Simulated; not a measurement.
Input

```yaml
crystal:
  lattice:
    - [2.8950843293, 0.0, 0.0]
    - [-1.4475421647, 2.5072165753, 0.0]
    - [0.0, 0.0, 4.8877099997]
  atoms:
    - { symbol: Pd, position: [0.3333333333, 0.6666666667, 0.25], spin: 0.322 }
    - { symbol: Pd, position: [0.6666666667, 0.3333333333, 0.75], spin: 0.322 }
hamiltonian:
  xc: blyp
  pseudopotentials:
    kind: paw
    paw:
      Pd: "pseudopotentials/Pd.paw"
basis:
  ecutwfc: 420
  fft_grid_basis: typed
kpoints:
  mp_grid: { grid: [14, 14, 8], shift: [0, 0, 0] }
magnetization:
  spin_polarized: true
scf:
  occupations: { method: fermi_dirac, width: 0.05 }
  lower_state_search: "off"
output:
  stress: true
```

and its output:

```
Engine: dft, aarch64-unknown-linux-gnu
Pseudopotentials: kind: paw
Pseudopotential: Pd, paw, valence charge 18, recommended cutoff 420 eV (normal) 
Functional definition: BLYP
  parameter beta = 0.0042
  parameter a = 0.04918
  parameter b = 0.132
  parameter c = 0.2533
  parameter d = 0.349
  exchange = b88_x(beta = beta)
  correlation = lyp_c(a = a, b = b, c = c, d = d)
Crystal: 2 atoms, lattice volume = 35.478 Å³
Basis set: ecut = 420 eV, 701 PW (Γ), exchange–correlation on 40×40×72 points (8 copies of the dense FFT grid, shifted against one another)
Bands: 23, of which v1, the nominal top of the filled ones, is band 18 counted from 1 (17 counted from 0)
Symmetry: 24 space group operations
Space group: P63/mmc (ITA 194), of the structure as read, at distance tolerance 3.3e-5 Å
Magnetic group: BNS 194.263 (UNI 1493), of the structure as read, at distance tolerance 3.3e-5 Å
k-points: 120 of 1568
Non-local potential: Pd, projectors of the file, l = 0: 2, l = 1: 2, l = 2: 2, l = 3: 1
PAW form: soft (Blöchl's): semilocal exchange-correlation on the pseudo side does not see the compensation charge
PAW frozen core: Pd, regenerated for the run's functional, and the local potential with it (the file was generated under x = pbe(κ = 0.804, μ = 0.2195149727645171), c = pbe(β = 0.06672455060314922))
PAW one-centre angular grid: Pd, 590 points (default); XC on 64 Gauss nodes
Initial density: superposition of atomic densities (chi_scale 0.1, normalization cell)
Starting moments: Σ|m| = 0.644 μB on 2 of 2 sites
Initial wavefunctions: pseudopotential atomic-orbital guess
Functional: x = b88, c = lyp
SCF iter   1: F=—  HF=-13976.987405 eV  |F-HF|=—  |Δ(HF+E_count)|=         —  Δρ=7.00e-2 (↑7.00e-2 ↓6.97e-2)  dr2=7.52e0  dr2_m=3.51e-3  M=0.617 μB ∫|m|=0.630 μB  β_m=1.00  ethr=3.10e-3  ⟨swp⟩=5.5  Hψ=23908  notcnv=0
spin=Collinear: Kerker preconditioning applied to the charge; magnetization (m = ρ↑ − ρ↓) channel mixes plain (no charge-response kernel on spin).
SCF iter   2: F=—  HF=-13975.622954 eV  |F-HF|=—  |Δ(HF+E_count)|=    1.36e0  Δρ=3.92e-2 (↑3.53e-2 ↓3.92e-2)  dr2=2.17e0  dr2_m=1.87e-3  M=0.668 μB ∫|m|=0.694 μB  β_m=1.00  ethr=3.10e-3  ⟨swp⟩=2.3  Hψ=11110  notcnv=0  defer=74
SCF iter   3: F=—  HF=-13975.081070 eV  |F-HF|=—  |Δ(HF+E_count)|=   5.42e-1  Δρ=1.33e-2 (↑1.33e-2 ↓1.30e-2)  dr2=1.05e-1  dr2_m=6.47e-4  M=0.690 μB ∫|m|=0.720 μB  β_m=1.00  ethr=3.10e-3  ⟨swp⟩=2.0  Hψ=9286  notcnv=0  defer=74
SCF iter   4: F=—  HF=-13975.070848 eV  |F-HF|=—  |Δ(HF+E_count)|=   1.02e-2  Δρ=2.26e-3 (↑2.00e-3 ↓2.26e-3)  dr2=3.10e-3  dr2_m=1.47e-4  M=0.707 μB ∫|m|=0.740 μB  β_m=1.00  ethr=2.93e-4  ⟨swp⟩=2.0  Hψ=12371  notcnv=0  defer=92
SCF iter   5: F=—  HF=-13975.071590 eV  |F-HF|=—  |Δ(HF+E_count)|=   7.42e-4  Δρ=1.75e-3 (↑1.75e-3 ↓1.61e-3)  dr2=1.36e-3  dr2_m=6.72e-5  M=0.719 μB ∫|m|=0.753 μB  β_m=1.00  ethr=8.62e-6  ⟨swp⟩=2.4  Hψ=7940  notcnv=0  defer=92
SCF iter   6: F=—  HF=-13975.072804 eV  |F-HF|=—  |Δ(HF+E_count)|=   1.21e-3  Δρ=5.18e-4 (↑4.12e-4 ↓5.18e-4)  dr2=6.25e-5  dr2_m=4.17e-5  M=0.728 μB ∫|m|=0.763 μB  β_m=0.30  ethr=3.77e-6  ⟨swp⟩=2.0  Hψ=9965  notcnv=0  defer=92
Mixer restart at iter 6: flushing history
spin-set hold released at iteration 6 (site moments contracting): the magnetisation degrees of freedom join the quasi-Newton model from the next iteration; the mixer history was flushed
SCF iter   7: F=—  HF=-13975.073099 eV  |F-HF|=—  |Δ(HF+E_count)|=   2.95e-4  Δρ=5.49e-4 (↑3.96e-4 ↓5.49e-4)  dr2=4.86e-5  dr2_m=5.57e-5  M=0.732 μB ∫|m|=0.768 μB  β_m=0.65  ethr=1.74e-7  ⟨swp⟩=1.7  Hψ=7320  notcnv=0  defer=92
SCF iter   8: F=—  HF=-13975.073480 eV  |F-HF|=—  |Δ(HF+E_count)|=   3.81e-4  Δρ=4.15e-4 (↑4.15e-4 ↓3.33e-4)  dr2=6.94e-6  dr2_m=4.41e-5  M=0.747 μB ∫|m|=0.786 μB  β_m=0.82  ethr=1.35e-7  ⟨swp⟩=2.0  Hψ=9706  notcnv=0  defer=92
SCF iter   9: F=—  HF=-13975.073509 eV  |F-HF|=—  |Δ(HF+E_count)|=   2.87e-5  Δρ=2.26e-4 (↑1.51e-4 ↓2.26e-4)  dr2=3.42e-6  dr2_m=1.12e-5  M=0.753 μB ∫|m|=0.793 μB  β_m=0.91  ethr=1.93e-8  ⟨swp⟩=2.1  Hψ=9096  notcnv=0  defer=92
SCF iter  10: F=—  HF=-13975.073515 eV  |F-HF|=—  |Δ(HF+E_count)|=   6.22e-6  Δρ=1.17e-5 (↑6.89e-6 ↓1.17e-5)  dr2=7.53e-8  dr2_m=6.20e-9  M=0.758 μB ∫|m|=0.799 μB  β_m=0.96  ethr=9.49e-9  ⟨swp⟩=2.6  Hψ=10044  notcnv=0  defer=92
iter 11 did not close the SCF: its close was put off for a magnetic moment that had not settled (scf_convergence_deferred on its scf_iter line)
SCF iter  11: F=-13975.073515 eV  HF=-13975.073515 eV  |F-HF|=7.61e-9  |Δ(HF+E_count)|=   7.51e-8  Δρ=3.95e-6 (↑2.64e-6 ↓3.95e-6)  dr2=1.06e-8  dr2_m=5.78e-10  M=0.758 μB ∫|m|=0.799 μB  β_m=0.98  ethr=2.09e-10  ⟨swp⟩=2.0  Hψ=17597  notcnv=0
SCF iter  12: F=-13975.073515 eV  HF=-13975.073515 eV  |F-HF|=1.20e-10  |Δ(HF+E_count)|=   1.12e-8  Δρ=8.98e-7 (↑8.98e-7 ↓5.97e-7)  dr2=6.45e-10  dr2_m=5.83e-11  M=0.758 μB ∫|m|=0.799 μB  ethr=2.93e-11  ⟨swp⟩=1.6  Hψ=14685  notcnv=0
SCF 1 converged in 12 iterations: F = -13975.073515 eV  dr2 = 6.45e-10
SCF converged after 12 iterations
Magnetization: 0.7585 μB (18.3792 up, 17.6208 down)
Absolute magnetization: 0.7990 μB (∫|ρ↑−ρ↓|, with the PAW one-centre terms)
Spin contamination: 0.0024 ħ² per cell (⟨S²⟩ above its minimum at these occupations)
Per-site moments (μB) at R_I (Å): [(0.3880542032632991, 1.1942222858429106), (0.38805420326329926, 1.1942222858429106)]
Free energy (F): -13975.073515 eV
Harris-Foulkes:  -13975.073515 eV  (|F-HF|=1.20e-10)
Internal energy: -13975.039334 eV  (E = F + TS)
E sigma→0 (E₀):  -13975.056425 eV
Entropy (-TS):   -0.034181 eV (-17.091 meV/atom)
Fermi energy:    15.835470 eV
--- Per-component energies (eV) ---
  E_band       = -394.576496
  E_kinetic    = 1023.777451
  E_local      = -4016.217046  (includes V_loc(G=0)·N_el)
  E_nonlocal   = 432.732962
  E_hartree    = 1616.127299
  E_xc         = -329.450668
  E_vxc        = -412.314474  (∫ρ·V_xc dr)
  E_paw        = -7536.282626  (= ΣΔE_a)
  E_vpaw       = -654.809078  (= ΣTr[D̂ρ^β])
  E_aug_tail   = 0.000390  (compensation charges beyond the density's cutoff)
  E_ewald      = -5165.900752
  E_core_change = 0.173656  (= ΣΔE_core)
  E_smearing   = -0.034181  (= −TS)
  E_closure    = -0.000000  (closes the sum)
  Σ components = -13975.073515   (vs F -13975.073515, Δ=0.00e0)
--- Stress (GPa, compression-positive) ---
       -7.843643       0.000000       0.000000
       -0.000000      -7.843643       0.000000
        0.000000       0.000000      -8.387358
  P = ⅓ Tr σ = -8.0249 GPa (-80.249 kbar)
```

Run time: the BLYP equation of state behind this (2 atoms in its input) needed 7.1 s (wall time) on 2 threads of Arm Neoverse V1. The host was shared, so the time is rough. The program was a development build.
